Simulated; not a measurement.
Level of theory: DFT PBE, scalar-relativistic, plane waves, PAW. All cells share a 420 eV cutoff and Γ-centred k meshes spaced at most about 0.3 Å⁻¹ (about 0.25 or finer for metals, 2π included). No spin polarisation.

These are static total energies at zero pressure.

**Question.** Order these relaxed structures of ScSb₂P₃ by energy, lowest first, with the energy over the lowest of them.
A. Space group P4/mmm (No. 123), tetragonal, a = 3.506 Å, c = 10.971 Å. Sc is surrounded by 4 P at 2.48 Å; Sb is surrounded by 1 P at 2.74 Å and 4 P at 3.26 Å; P on a site of symmetry mmm has 4 P at 2.48 Å; P on a site of symmetry 4/mmm has 4 Sc at 2.48 Å and 2 Sb at 2.74 Å.
B. Space group P-3m1 (No. 164), trigonal, a = 3.675 Å, c = 11.391 Å. Around Sc lie 6 Sb at 2.92 Å and 6 Sc at 3.68 Å; Sb has 1 P at 2.52 Å and 3 Sc at 2.92 Å; P on a site of symmetry 3m is surrounded by 3 P at 2.42 Å and 1 Sb at 2.52 Å; P on a site of symmetry -3m has 6 P at 2.42 Å.

**Answer.** A (0 meV/atom), B (137 meV/atom). B holds P–P nets (shortest 2.42 Å); in A the shortest P–P distance is 2.48 Å, near bonding range too. Both come from invented guesses.

These runs have no spin–orbit coupling, which can matter for Sb. Cells relaxed within their symmetry can be saddle points. Some structure types and database cells were kept out of the candidates from the start, so a known form may be missing.
